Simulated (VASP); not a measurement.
Wanted: the native input for a VASP 6.6.1 run.

```yaml
Task: single point
Functional: PBE
Potentials_or_basis: VASP PAW PBE potentials, release 64 (Ge_d, Se)
Cutoff: 520 eV
k_mesh: 16 × 16 × 16
Occupations: gaussian, width 0.1 eV
Spin: no spin polarisation
Dipole_correction: no
Further_INCAR_settings: ALGO = Fast; EDIFF = 1e-06; NBANDS = 17
```

The structure of GeSe lies in POSCAR:

```
GeSe
1.0
    0.0000000000      3.1738298254      3.1738298254
    3.1738298254      0.0000000000      3.1738298254
    3.1738298254      3.1738298254      0.0000000000
Ge Se
1 1
Direct
    0.0000000000      0.0000000000      0.0000000000
    0.2500000000      0.2500000000      0.2500000000
```

The cell was built by a generator and needn't be a form met in nature.

The cell isn't the ideal one: ordered vacancies on the anion sites of fluorite (F-43m, No. 216).

One way to write it, as run:

INCAR

```
PREC = Accurate ; ENCUT = 520
EDIFF = 1E-6 ; ISMEAR = 0
SIGMA = 0.1 ; LREAL = F
LASPH = T ; NELM = 100
ALGO = Fast ; ISIF = 2
LWAVE = F ; LCHARG = F
GGA = PE ; NBANDS = 17
```

KPOINTS

```
regular mesh
0
Gamma
  16 16 16
```

Potentials or basis: VASP PAW PBE potentials, release 64 (Ge_d, Se).

Launch:

```console
$ cat potpaw_PBE.64/Ge_d/POTCAR potpaw_PBE.64/Se/POTCAR > POTCAR
$ mpirun -np 1 vasp_std > vasp.out
```

Results of the run:

| Property | Result |
| --- | --- |
| Pressure | 0.1 GPa |
| Band gap on the k mesh | none (metal or under the smearing width) |

Run time: 72 s on 1 thread of Intel(R) Xeon(R) 6975P-C (Granite Rapids), with other jobs on the host, peak memory 0.32 GiB.
